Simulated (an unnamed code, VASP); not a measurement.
# ZrH2 in VASP and in the unnamed code

INCAR

```
ALGO     = Fast           # electronic algorithm
EDIFF    = 1E-6           # SCF threshold, eV
EDIFFG   = -0.01          # ionic threshold
ENCUT    = 600            # plane-wave cutoff, eV
GGA      = PE             # functional
IBRION   = 2              # ionic algorithm
ISIF     = 3              # what is computed and relaxed
ISMEAR   = 0              # smearing method
LASPH    = T              # aspherical terms in the spheres
LCHARG   = F              # write CHGCAR
LREAL    = F              # projectors in reciprocal space
LWAVE    = F              # write WAVECAR
NELM     = 100            # most SCF steps
NSW      = 100            # ionic steps
PREC     = Accurate       # precision mode
SIGMA    = 0.1            # smearing width, eV
```

The input KPOINTS:

```
k-points
0
Gamma
  16 16 14
```

POSCAR

```
ZrH2
1.0
    2.9903468114      0.0000000000      0.0000000000
    0.0000000000      2.9903468114      0.0000000000
    0.0000000000      0.0000000000      3.1534410391
Zr H
1 2
Direct
    0.5000000000      0.5000000000      0.5000000000
    0.0000000000      0.0000000000      0.5000000000
    0.0000000000      0.0000000000      0.0000000000
```

Input for the unnamed code:

```yaml
crystal:
  lattice:
    - [2.9903468114, 0.0, 0.0]
    - [0.0, 2.9903468114, 0.0]
    - [0.0, 0.0, 3.1534410391]
  atoms:
    - { symbol: Zr, position: [0.5, 0.5, 0.5] }
    - { symbol: H, position: [0.0, 0.0, 0.5] }
    - { symbol: H, position: [0.0, 0.0, 0.0] }
basis:
  ecutwfc: 420
kpoints:
  mp_grid: { grid: [16, 16, 14] }
hamiltonian:
  xc: pbe
scf:
  occupations: { method: gaussian, width: 0.1 }
output:
  forces: true
  stress: true
  eigenvalues: true
relax:
  adjacent_minimum: "off"
  f_tol: 0.01
  max_steps: 80
  cell: { stress_tol: 0.05 }
```

Alike in both runs: task relaxation of cell and atoms; functional PBE; k mesh 16 × 16 × 14; occupations gaussian, width 0.1 eV; no spin polarisation.

|  | VASP | unnamed code |
| --- | --- | --- |
| version | VASP 6.6.1 | unnamed code |
| potentials or method | VASP PAW PBE potentials, release 64 (Zr_sv, H) | scalar-relativistic, plane waves, PAW |
| plane-wave cutoff (eV) | 600 | 420 |
| valence electrons in the cell | 14 | 14 |

|  | VASP | unnamed code | unnamed code less VASP |
| --- | --- | --- | --- |
| gap on the k mesh at the Fermi level, each at its own relaxed structure (eV) | none | none | - |
| relaxed volume (Å³/atom) | 9.34 | 9.34 | -0.005 |
| relaxed cell length with the largest relative difference (Å) | 3.137 | 3.136 | -0.0011 |

A gap of «none» marks a metal or a gap that the smearing closes.

How long it took:

- unnamed code: 36 s of wall time on 1 thread of an Intel Xeon Platinum 8259CL (Skylake/Cascade Lake), started by `dft run input.yaml --threads 1 --pin off --max-ram 2048MiB --backend cpu --events-out ev --progress --plain --runs-dir out`.

Each run was timed once on a shared host, so it is rough. The unnamed code's time covers its whole relaxation, of 5 steps. The unnamed code was a development build.
